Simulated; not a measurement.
The cell is an ordered 4-atom cell of Ba2SO on the rocksalt lattice (P4/mmm); cell and atoms were relaxed with r2SCAN. It is tetragonal, P4/mmm (No. 123); conventional cell a = 4.293 Å, c = 6.078 Å, 28.00 Å³ an atom. Around O lie 6 Ba at 3.04 Å; around Ba lie 4 S at 3.04 Å and 2 O at 3.04 Å; around S lie 6 Ba at 3.04 Å; around Ba lie 4 O at 3.04 Å and 2 S at 3.04 Å.

```xyz
4
Lattice="4.2930 0.0000 0.0000 0.0000 4.2930 0.0000 0.0000 0.0000 6.0775" Properties=species:S:1:pos:R:3 pbc="T T T"
O     0.0000    0.0000    0.0000
Ba    0.0000    0.0000    3.0388
S     2.1465    2.1465    3.0388
Ba    2.1465    2.1465    0.0000
```

The questions ask for values computed with an electronic-structure code on this geometry. The calculation is non-magnetic, and the structure need not be a phase that has been made.

Given (6×6×4 mesh): The PBE gap is direct at Γ: 1.64 eV.

Problem. How does the gap change from PBE to PBE+SOC (6×6×4)?

Solution. The PBE+SOC gap is direct at Γ: 1.61 eV. The gap differs by -0.03 eV from PBE's.

Problem. How does the gap change from PBE to HSE06 (4×4×4)?

Solution. With HSE06 the gap is 2.75 eV and direct, at Γ. The gap differs by +1.11 eV from PBE's.

Problem. Order these levels by the gap that they give, smallest first.
A. r2SCAN
B. HSE06
C. PBE0
D. PBE

Solution. D (1.64 eV), A (1.96 eV), B (2.75 eV), C (3.48 eV).

Problem. What does G0W0@PBE with 334 empty bands, a screening cutoff of 120 eV and a 4×4×2 mesh give?

Solution. 2.45 eV (PBE's gap over the path plus the quasiparticle shift read on the mesh). G0W0 moves the gap on the mesh from 1.63 eV (PBE) to 2.43 eV (direct at Γ). Renormalisation factors Z lie between 0.68 and 0.81. No extrapolation in bands, cutoff or mesh was made for G0W0.

Problem. Roughly how does the cost of the PBE0 run (4×4×4) compare with r2SCAN's (6×6×4)?

Solution. About 13 times as much (5 core-minutes against 26 core-seconds, on a shared machine).

Only the levels marked +SOC include spin-orbit coupling.

The meshes of the hybrids are coarse, so their gaps aren't converged to the digits shown.
